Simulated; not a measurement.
**Zone-centre phonons of YAs at 14.7 GPa: input and output**

Method: DFT LDA, scalar-relativistic, plane waves, PAW.

Launched with:
```bash
dft run input.yaml --threads 1 --pin off --max-ram 1228MiB --backend cpu --events-out ev --progress --plain --runs-dir out
```

Input (bare energies are in eV):
```yaml
crystal:
  lattice:
    - [0.0, 2.7278, 2.7278]
    - [2.7278, 0.0, 2.7278]
    - [2.7278, 2.7278, 0.0]
  atoms:
    - { symbol: "Y", position: [0.0, 0.0, 0.0] }
    - { symbol: As, position: [0.5, 0.5, 0.5] }
basis:
  ecutwfc: 420
kpoints:
  mp_grid: { grid: [14, 14, 14] }
hamiltonian:
  xc: lda
scf:
  occupations: { method: fermi_dirac, width: 0.15 }
output:
  eigenvalues: true
phonons:
  method: dfpt
  eigenvectors: true
```

Results section of the output:
```
--- Phonons (Γ-DFPT): 2 representative perturbations + reference, on 244 of 2744 k-points (Σ response iterations 6) ---
  k mesh reduced under 8 symmetry operations, with k and −k counted as one. Each operation leaves every solved perturbation unchanged. A smaller set is not used because it would not reduce the number of displacements ...
  ASR residual: 2.490e-4 → 0.000e0 eV/Å²; symmetrization residual: 7.327e-6 eV/Å²
  ASR residual per site (eV/Å²): 2.49e-4 1.04e-4
  Γ frequencies (cm⁻¹): 0.00 0.00 0.00 246.81 246.81 246.81
  non-analytic LO–TO correction: not included (Born effective charges unavailable; polar crystals: no LO–TO splitting at Γ)
```

It took 28 s on 1 thread of Intel(R) Xeon(R) 6975P-C (Granite Rapids) (shared host), peak memory 0.81 GiB.

The cell is the ideal cubic rocksalt prototype; whether it is the stable structure of this composition wasn't checked. In a metal, frequencies and elastic constants depend on the k mesh and the smearing, soft modes and shear constants most.